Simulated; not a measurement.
Computed with an electronic-structure code, DFT PBE, scalar-relativistic, plane waves, PAW. All cells share a 420 eV cutoff and Γ-centred k meshes spaced at most about 0.3 Å⁻¹ (about 0.25 or finer for metals, 2π included). Spin is collinear.

All energies are static (0 K, no zero-point motion).

Task: Order these relaxed structures of RbN by energy, lowest first, with the energy over the lowest of them.
A.
(parallel moments up to 1.8 μB)
```
CELL_PARAMETERS angstrom
-2.13841 2.13841 3.12333
2.13841 -2.13841 3.12333
2.13841 2.13841 -3.12333
ATOMIC_POSITIONS crystal
Rb 0.50000 0.50000 0.00000
N 0.00000 0.00000 0.00000
```

B.
(parallel moments up to 1.9 μB)
```
CELL_PARAMETERS angstrom
0.00000 3.62769 3.62769
3.62769 0.00000 3.62769
3.62769 3.62769 0.00000
ATOMIC_POSITIONS crystal
Rb 0.00000 0.00000 0.00000
Rb 0.25000 0.25000 0.25000
N 0.50000 0.50000 0.50000
N 0.75000 0.75000 0.75000
```

C.
(parallel moments up to 1.8 μB)
```
CELL_PARAMETERS angstrom
4.15580 2.39935 3.49700
-4.15580 2.39935 3.49700
0.00000 -4.79871 3.49700
ATOMIC_POSITIONS crystal
Rb 0.00000 0.00000 0.50000
Rb 0.50000 0.00000 0.00000
Rb 0.00000 0.50000 0.00000
N 0.50000 0.50000 0.00000
N 0.00000 0.50000 0.50000
N 0.50000 0.00000 0.50000
```

Result: A (0 meV/atom), C (265 meV/atom), B (293 meV/atom). Forms: A I4/mmm; C R-3m; B NaTl (B32) type, Fd-3m. Counting N atoms around Rb (those within 1.25 times the shortest such distance or 1.15 times the sum of covalent radii, 1.27 where that leaves under three; a plus sign parts nearer from farther groups): A has Rb 6; C has Rb 4; B has Rb 4+6. All come from invented guesses. Even the lowest of the cells shown lies +1.45 eV/atom against the elements.

For metals, differences of a few meV/atom aren't resolved. The magnetic state reached may not be the lowest. Cells relaxed within their symmetry can be saddle points. Some types were kept out of the candidates beforehand, so the set may lack a known form.
